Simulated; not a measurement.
**Sr₂AlPt₂: reading a single point**

```
CELL_PARAMETERS angstrom
-5.26568 0.00000 3.05576
5.26568 0.00000 3.05576
0.00000 7.87862 3.05576
ATOMIC_POSITIONS crystal
Sr 0.30638 0.64160 0.09872
Sr 0.74032 0.40510 0.90128
Sr 0.39160 0.55638 0.59872
Sr 0.15510 0.99032 0.40128
Pt 0.74642 0.06900 0.24458
Pt 0.31358 0.99100 0.75542
Pt 0.81900 0.99642 0.74458
Pt 0.74100 0.56358 0.25542
Al 0.00000 0.00000 0.00000
Al 0.75000 0.25000 0.50000
```

The numbers come from plane-wave PAW DFT: r2SCAN, no spin polarisation, 500 eV, 6×6×6 Γ-centred k points, fermi-dirac occupations (width 0.0595 eV). Nothing was relaxed.

Problem. Where is the largest force?

Solution. The largest is on Al9 (and as large on other atoms): 0.41 eV/Å, components (0.00, 0.00, -0.41). It makes 94° with the line to a nearest neighbour, Pt5 at 2.58 Å.

Problem. Is there a gap?

Solution. It is a metal, with about 4.5 states/eV a cell as the mean within 0.25 eV of the Fermi level, mostly Al p (45 %) and Pt d (17 %).

Problem. Give the Bader charges.

Solution. Bader charges in e: Sr +1.36, Al +1.17, Pt -1.94. In the mean Sr gives up most and Pt takes most.

Problem. Is the cell too large or too small?

Solution. The pressure is -3.8 GPa (compression positive), so with the atoms held at these fractions the cell would first shrink.

Origin: a known structure type with other elements, at an estimated volume, so it need not be a known compound.

Cost: 6.3 min on 1 thread of Arm Neoverse V2 (shared host), peak memory 1.6 GiB (start from a saved density). The time holds forces, stress, Bader, DOS, bands, ELF.
